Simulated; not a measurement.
The calculation used DFT PBE, scalar-relativistic, plane waves, PAW. All cells share a 420 eV cutoff and Γ-centred k meshes spaced about 0.3 Å⁻¹ or finer (0.25 for metals, 2π included). These runs have no spin polarisation.

This relaxed Cd2ReGe2Se cell comes from a structure search over trial cells.

```xyz
6
Lattice="3.9933 0.0000 0.0000 -1.9966 3.4583 0.0000 0.0000 0.0000 9.2671" Properties=species:S:1:pos:R:3 pbc="T T T"
Cd    0.0000    0.0000    6.3096
Cd    0.0000    0.0000    2.9576
Re    0.0000    0.0000    0.0000
Ge    0.0000    2.3055    8.0416
Ge    0.0000    2.3055    1.2256
Se    1.9966    1.1528    4.6336
```

Question: Is this structure dynamically stable?

Answer: As far as tested, yes. The phonons on a 2×2×1 q mesh of the computed 6-atom cell show no imaginary mode. (Phonon run: 12×12×4 k mesh, Gaussian smearing of 0.10 eV.) The optical modes at Γ run from 59 to 270 cm⁻¹. Cd is surrounded by 3 Se at 2.85 Å, 3 Ge at 2.88 Å, 1 Re at 2.96 Å and 1 Cd at 3.35 Å; Re has 6 Ge at 2.61 Å and 2 Cd at 2.96 Å; Ge has 1 Ge at 2.45 Å, 3 Re at 2.61 Å and 3 Cd at 2.88 Å; Se is surrounded by 6 Cd at 2.85 Å.

Spin–orbit coupling, which can matter for Re, is left out. Phonons of metals hang on the k mesh and the smearing.

Wall-clock times, where recorded: PBE cell relaxation (6 atoms), 3.6 min on one thread; PBE phonon run, 18 min on 3 threads. They ran on Arm Neoverse V1. This isn't a like-for-like benchmark. The hosts were shared, so the times are rough. The program was a development build.
